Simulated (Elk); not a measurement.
## A metal with nuclear charge 73.20 (Ta–W)

In a virtual crystal each site holds one averaged atom with a fractional nuclear charge, a model of a random alloy or of doping without local disorder.

Elk 11.2.3 (with local patches), all-electron APW+lo, PBE, scalar-relativistic bands, R·Kmax = 7.5, lmax = 8, energies extrapolated to zero smearing, Fermi–Dirac smearing of 0.082 eV, spheres of 2.45 bohr, meshes bcc 17×17×17, fcc 17×17×17, hcp 16×16×9; all structures at 15.74 Å³/atom, hcp at c/a = 1.62. For eight real non-magnetic metals such differences agreed with a second LAPW code within 2 meV/atom on the same meshes, but the meshes themselves leave up to 10 meV/atom. N(EF) comes from the interpolated density of states. The volume was set, not relaxed.

| structure | E − E(bcc, no spin) (meV/atom) | N(EF), interpolated DOS (states/eV/atom) |
| --- | --- | --- |
| bcc | 0.0 | 1.05 |
| fcc | ? | 1.09 |
| hcp | 525.0 | ? |

(1) Give the missing entry: row "hcp", column "N(EF), interpolated DOS (states/eV/atom)".

(2) Give the missing entry: row "fcc", column "E − E(bcc, no spin) (meV/atom)".

## Answers

(1) 1.15.

(2) 452.5.

Run times: 3 timed runs behind this needed 29 to 67 s of wall time each, on one thread of Arm Neoverse V1. Launch command: `OMP_NUM_THREADS=1 elk`. The hosts were shared with other jobs, which can slow a run.
